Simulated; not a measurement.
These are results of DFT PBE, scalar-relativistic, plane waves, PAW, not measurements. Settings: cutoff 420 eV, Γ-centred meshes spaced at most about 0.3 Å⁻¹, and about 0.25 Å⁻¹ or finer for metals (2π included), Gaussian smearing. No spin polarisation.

Temperature and zero-point effects are left out.

Question: Order these relaxed structures of ZrTi₂Si₂ by energy, lowest first, with the energy over the lowest of them.
A.

```
CELL_PARAMETERS angstrom
3.83220 0.00000 0.00000
0.00000 3.83220 0.00000
0.00000 0.00000 5.94581
ATOMIC_POSITIONS crystal
Zr 0.00000 0.00000 0.00000
Ti 0.50000 0.50000 0.77503
Ti 0.50000 0.50000 0.22497
Si 0.50000 0.00000 0.50000
Si 0.00000 0.50000 0.50000
```

B.

```
CELL_PARAMETERS angstrom
3.93066 0.00000 0.00000
-1.96533 3.40405 0.00000
0.00000 0.00000 6.93771
ATOMIC_POSITIONS crystal
Zr 0.00000 0.00000 0.00000
Ti 0.66667 0.33333 0.62922
Ti 0.33333 0.66667 0.37078
Si 0.66667 0.33333 0.22111
Si 0.33333 0.66667 0.77889
```

Answer: B (0 meV/atom), A (244 meV/atom). Forms: B P-3m1; A P4/mmm. Counting Si atoms around Ti and Zr (those within 1.25 times the shortest such distance or 1.15 times the sum of covalent radii; a plus sign parts nearer from farther groups; the shortest distance is added where it is long for a bond): B has Zr 6, Ti 3+1; A has Zr 8 from 3.5 Å, Ti 4. Both come from invented guesses. Shaken at random and relaxed again, B came back.

Cells without such a test can be saddle points. Some types were kept out of the candidates beforehand, so the set may lack a known form.
